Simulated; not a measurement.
Input

```yaml
crystal:
  lattice:
    - [2.3692376812, 0.0, 0.0]
    - [0.0, 2.3692376812, 0.0]
    - [0.0, 0.0, 2.3692376812]
  atoms:
    - { symbol: Mn, position: [0.0, 0.0, 0.0], spin: 0.597 }
hamiltonian:
  xc: rpbe
  pseudopotentials:
    kind: paw
    paw:
      Mn: "pseudopotentials/Mn.paw"
basis:
  ecutwfc: 420
  fft_grid_basis: typed
kpoints:
  mp_grid: { grid: [15, 15, 15], shift: [0, 0, 0] }
magnetization:
  spin_polarized: true
scf:
  occupations: { method: fermi_dirac, width: 0.05 }
  lower_state_search: "off"
output:
  stress: true
```

Terminal output

```
Engine: dft, aarch64-unknown-linux-gnu
Pseudopotentials: kind: paw
Pseudopotential: Mn, paw, valence charge 15, recommended cutoff 420 eV (normal) 
Functional definition: RPBE
  parameter kappa = 0.804
  parameter beta = 0.06672455060314922
  exchange = rpbe_x(kappa = kappa, mu = beta*pi^2/3)
  correlation = pbe_c(beta = beta)
Crystal: 1 atoms, lattice volume = 13.299 Å³
Basis set: ecut = 420 eV, 251 PW (Γ)
Bands: 12, of which v1, the nominal top of the filled ones, is band 8 counted from 1 (7 counted from 0)
Symmetry: 48 space group operations
Space group: Pm-3m (ITA 221), of the structure as read, at distance tolerance 2.4e-5 Å
Magnetic group: BNS 221.92 (UNI 1594), of the structure as read, at distance tolerance 2.4e-5 Å
k-points: 120 of 3375
Non-local potential: Mn, projectors of the file, l = 0: 3, l = 1: 2, l = 2: 3, l = 3: 1
PAW form: soft (Blöchl's): semilocal exchange-correlation on the pseudo side does not see the compensation charge
PAW frozen core: Mn, regenerated for the run's functional, and the local potential with it (the file was generated under x = pbe(κ = 0.804, μ = 0.2195149727645171), c = pbe(β = 0.06672455060314922))
PAW one-centre angular grid: Mn, 590 points (default); XC on 64 Gauss nodes
Initial density: superposition of atomic densities (chi_scale 0.1, normalization cell)
Starting moments: Σ|m| = 0.597 μB on 1 of 1 site
Initial wavefunctions: pseudopotential atomic-orbital guess
Functional: x = rpbe, c = pbe(β = 0.06672455060314922)
iter 1 solved again at ethr=1.46e-3 eV; its pass at ethr=3.10e-3 eV (dr2=2.20e-1 eV) is discarded
SCF iter   1: F=—  HF=-3902.484819 eV  |F-HF|=—  |Δ(HF+E_count)|=         —  Δρ=3.35e-2 (↑3.10e-2 ↓3.35e-2)  dr2=2.20e-1  dr2_m=6.38e-3  M=0.528 μB ∫|m|=0.530 μB  β_m=0.30  ethr=1.46e-3  ⟨swp⟩=1.0  Hψ=18248  notcnv=0
SCF iter   2: F=—  HF=-3902.448956 eV  |F-HF|=—  |Δ(HF+E_count)|=   3.59e-2  Δρ=2.21e-2 (↑1.39e-2 ↓2.21e-2)  dr2=4.70e-2  dr2_m=3.27e-3  M=0.546 μB ∫|m|=0.551 μB  β_m=1.00  ethr=1.46e-3  ⟨swp⟩=2.4  Hψ=4211  notcnv=0
SCF iter   3: F=—  HF=-3902.452484 eV  |F-HF|=—  |Δ(HF+E_count)|=   3.53e-3  Δρ=1.12e-2 (↑8.36e-3 ↓1.12e-2)  dr2=1.00e-2  dr2_m=2.38e-3  M=0.573 μB ∫|m|=0.586 μB  β_m=1.00  ethr=3.13e-4  ⟨swp⟩=2.3  Hψ=4921  notcnv=0  defer=7
SCF iter   4: F=—  HF=-3902.456640 eV  |F-HF|=—  |Δ(HF+E_count)|=   4.16e-3  Δρ=4.10e-3 (↑4.10e-3 ↓2.95e-3)  dr2=1.12e-4  dr2_m=1.45e-3  M=0.601 μB ∫|m|=0.618 μB  β_m=1.00  ethr=6.68e-5  ⟨swp⟩=2.3  Hψ=5304  notcnv=0  defer=7
SCF iter   5: F=—  HF=-3902.458761 eV  |F-HF|=—  |Δ(HF+E_count)|=   2.12e-3  Δρ=3.39e-3 (↑3.39e-3 ↓2.21e-3)  dr2=1.02e-4  dr2_m=9.25e-4  M=0.625 μB ∫|m|=0.643 μB  β_m=1.00  ethr=7.49e-7  ⟨swp⟩=2.0  Hψ=4557  notcnv=0  defer=7
SCF iter   6: F=—  HF=-3902.460808 eV  |F-HF|=—  |Δ(HF+E_count)|=   2.05e-3  Δρ=2.47e-3 (↑2.47e-3 ↓2.29e-3)  dr2=4.27e-6  dr2_m=6.88e-4  M=0.646 μB ∫|m|=0.665 μB  β_m=1.00  ethr=6.77e-7  ⟨swp⟩=2.6  Hψ=5059  notcnv=0  defer=7
SCF iter   7: F=—  HF=-3902.462467 eV  |F-HF|=—  |Δ(HF+E_count)|=   1.66e-3  Δρ=2.47e-3 (↑2.47e-3 ↓2.00e-3)  dr2=2.12e-5  dr2_m=6.08e-4  M=0.666 μB ∫|m|=0.686 μB  β_m=1.00  ethr=2.85e-8  ⟨swp⟩=2.1  Hψ=4799  notcnv=0  defer=7
SCF iter   8: F=—  HF=-3902.463824 eV  |F-HF|=—  |Δ(HF+E_count)|=   1.36e-3  Δρ=2.17e-3 (↑1.83e-3 ↓2.17e-3)  dr2=1.11e-5  dr2_m=4.89e-4  M=0.683 μB ∫|m|=0.704 μB  β_m=1.00  ethr=2.85e-8  ⟨swp⟩=2.1  Hψ=4842  notcnv=0  defer=7
SCF iter   9: F=—  HF=-3902.464985 eV  |F-HF|=—  |Δ(HF+E_count)|=   1.16e-3  Δρ=2.05e-3 (↑2.05e-3 ↓1.84e-3)  dr2=4.27e-6  dr2_m=4.61e-4  M=0.700 μB ∫|m|=0.722 μB  β_m=0.30  ethr=2.85e-8  ⟨swp⟩=2.0  Hψ=4752  notcnv=0  defer=7
Mixer restart at iter 9: flushing history
spin-set hold released at iteration 9 (site moments contracting): the magnetisation degrees of freedom join the quasi-Newton model from the next iteration; the mixer history was flushed
SCF iter  10: F=—  HF=-3902.466375 eV  |F-HF|=—  |Δ(HF+E_count)|=   1.39e-3  Δρ=2.89e-3 (↑2.89e-3 ↓2.76e-3)  dr2=1.57e-6  dr2_m=9.73e-4  M=0.713 μB ∫|m|=0.735 μB  β_m=0.65  ethr=2.85e-8  ⟨swp⟩=2.0  Hψ=4798  notcnv=0  defer=7
SCF iter  11: F=—  HF=-3902.468524 eV  |F-HF|=—  |Δ(HF+E_count)|=   2.15e-3  Δρ=4.27e-3 (↑4.27e-3 ↓4.02e-3)  dr2=6.38e-6  dr2_m=2.10e-3  M=0.748 μB ∫|m|=0.772 μB  β_m=0.15  ethr=1.05e-8  ⟨swp⟩=3.0  Hψ=5801  notcnv=0  defer=7
SCF iter  12: F=—  HF=-3902.468970 eV  |F-HF|=—  |Δ(HF+E_count)|=   4.46e-4  Δρ=2.81e-3 (↑1.24e-3 ↓2.81e-3)  dr2=2.72e-4  dr2_m=4.87e-4  M=0.771 μB ∫|m|=0.796 μB  β_m=0.09  ethr=1.05e-8  ⟨swp⟩=3.1  Hψ=6576  notcnv=0  defer=7
SCF iter  13: F=—  HF=-3902.469773 eV  |F-HF|=—  |Δ(HF+E_count)|=   8.03e-4  Δρ=1.91e-3 (↑1.23e-3 ↓1.91e-3)  dr2=4.98e-5  dr2_m=2.98e-4  M=0.802 μB ∫|m|=0.828 μB  β_m=0.37  ethr=1.05e-8  ⟨swp⟩=2.8  Hψ=5366  notcnv=0  defer=7
SCF iter  14: F=—  HF=-3902.472322 eV  |F-HF|=—  |Δ(HF+E_count)|=   2.55e-3  Δρ=2.71e-3 (↑2.71e-3 ↓2.45e-3)  dr2=1.22e-5  dr2_m=8.06e-4  M=0.913 μB ∫|m|=0.944 μB  β_m=0.80  ethr=1.05e-8  ⟨swp⟩=3.6  Hψ=7429  notcnv=0  defer=7
SCF iter  15: F=—  HF=-3902.472828 eV  |F-HF|=—  |Δ(HF+E_count)|=   5.06e-4  Δρ=3.05e-3 (↑3.05e-3 ↓2.47e-3)  dr2=3.65e-5  dr2_m=9.24e-4  M=0.943 μB ∫|m|=0.975 μB  β_m=0.40  ethr=1.05e-8  ⟨swp⟩=2.9  Hψ=5411  notcnv=0  defer=7
SCF iter  16: F=—  HF=-3902.473915 eV  |F-HF|=—  |Δ(HF+E_count)|=   1.09e-3  Δρ=2.55e-3 (↑2.55e-3 ↓2.25e-3)  dr2=8.39e-6  dr2_m=7.00e-4  M=1.014 μB ∫|m|=1.048 μB  β_m=0.30  ethr=1.05e-8  ⟨swp⟩=3.2  Hψ=6337  notcnv=0  defer=7
SCF iter  17: F=—  HF=-3902.474898 eV  |F-HF|=—  |Δ(HF+E_count)|=   9.83e-4  Δρ=1.39e-3 (↑1.19e-3 ↓1.39e-3)  dr2=7.59e-6  dr2_m=2.02e-4  M=1.092 μB ∫|m|=1.129 μB  β_m=0.94  ethr=1.05e-8  ⟨swp⟩=3.4  Hψ=6799  notcnv=0  defer=7
SCF iter  18: F=—  HF=-3902.474679 eV  |F-HF|=—  |Δ(HF+E_count)|=   2.19e-4  Δρ=2.50e-3 (↑2.43e-3 ↓2.50e-3)  dr2=8.41e-6  dr2_m=7.31e-4  M=1.192 μB ∫|m|=1.234 μB  β_m=0.92  ethr=1.05e-8  ⟨swp⟩=3.1  Hψ=6980  notcnv=0  defer=7  recentre
SCF iter  19: F=—  HF=-3902.475025 eV  |F-HF|=—  |Δ(HF+E_count)|=   3.46e-4  Δρ=1.11e-3 (↑1.11e-3 ↓1.11e-3)  dr2=8.62e-7  dr2_m=1.49e-4  M=1.104 μB ∫|m|=1.141 μB  β_m=0.85  ethr=1.05e-8  ⟨swp⟩=3.1  Hψ=7098  notcnv=0  defer=7
SCF iter  20: F=—  HF=-3902.475201 eV  |F-HF|=—  |Δ(HF+E_count)|=   1.77e-4  Δρ=1.40e-4 (↑1.18e-4 ↓1.40e-4)  dr2=4.68e-8  dr2_m=2.02e-6  M=1.139 μB ∫|m|=1.177 μB  β_m=0.92  ethr=6.67e-10  ⟨swp⟩=3.0  Hψ=12463  notcnv=0
SCF iter  21: F=—  HF=-3902.475203 eV  |F-HF|=—  |Δ(HF+E_count)|=   1.90e-6  Δρ=5.37e-5 (↑5.37e-5 ↓5.31e-5)  dr2=1.74e-9  dr2_m=3.46e-7  M=1.141 μB ∫|m|=1.179 μB  β_m=0.96  ethr=3.12e-10  ⟨swp⟩=4.1  Hψ=9095  notcnv=0
iter 22 did not close the SCF: its close was put off for a magnetic moment that had not settled (scf_convergence_deferred on its scf_iter line)
SCF iter  22: F=-3902.475203 eV  HF=-3902.475203 eV  |F-HF|=5.26e-9  |Δ(HF+E_count)|=   3.04e-7  Δρ=1.49e-5 (↑1.49e-5 ↓1.32e-5)  dr2=5.82e-10  dr2_m=2.39e-8  M=1.143 μB ∫|m|=1.181 μB  β_m=0.66  ethr=1.16e-11  ⟨swp⟩=4.0  Hψ=8828  notcnv=0
SCF iter  23: F=-3902.475203 eV  HF=-3902.475203 eV  |F-HF|=3.08e-10  |Δ(HF+E_count)|=   1.90e-8  Δρ=3.71e-6 (↑3.71e-6 ↓3.21e-6)  dr2=4.01e-11  dr2_m=1.45e-9  M=1.143 μB ∫|m|=1.181 μB  ethr=3.88e-12  ⟨swp⟩=1.2  Hψ=9049  notcnv=0
SCF 1 converged in 23 iterations: F = -3902.475203 eV  dr2 = 4.01e-11
SCF converged after 23 iterations
Magnetization: 1.1427 μB (8.0714 up, 6.9286 down)
Absolute magnetization: 1.1808 μB (∫|ρ↑−ρ↓|, with the PAW one-centre terms)
Spin contamination: 0.0159 ħ² per cell (⟨S²⟩ above its minimum at these occupations)
Per-site moments (μB) at R_I (Å): [(1.1167884091614377, 0.9773105434950001)]
Free energy (F): -3902.475203 eV
Harris-Foulkes:  -3902.475203 eV  (|F-HF|=3.08e-10)
Internal energy: -3902.459516 eV  (E = F + TS)
E sigma→0 (E₀):  -3902.467360 eV
Entropy (-TS):   -0.015688 eV (-15.688 meV/atom)
Fermi energy:    16.088427 eV
--- Per-component energies (eV) ---
  E_band       = -219.147149
  E_kinetic    = 306.403720
  E_local      = -1859.854560  (includes V_loc(G=0)·N_el)
  E_nonlocal   = 240.469092
  E_hartree    = 768.869374
  E_xc         = -113.827039
  E_vxc        = -145.505227  (∫ρ·V_xc dr)
  E_paw        = -1304.475618  (= ΣΔE_a)
  E_vpaw       = -298.398570  (= ΣTr[D̂ρ^β])
  E_aug_tail   = -0.000009  (compensation charges beyond the density's cutoff)
  E_ewald      = -1939.994789
  E_core_change = -0.049688  (= ΣΔE_core)
  E_smearing   = -0.015688  (= −TS)
  E_closure    = -0.000000  (closes the sum)
  Σ components = -3902.475203   (vs F -3902.475203, Δ=0.00e0)
--- Stress (GPa, compression-positive) ---
       -7.802095      -0.000000       0.000000
       -0.000000      -7.802095       0.000000
        0.000000       0.000000      -7.802095
  P = ⅓ Tr σ = -7.8021 GPa (-78.021 kbar)
```

Time and hardware: the RPBE equation of state behind this took 3.6 s (wall time) on 2 threads of Arm Neoverse V1. The host was shared, and the program was a development build.
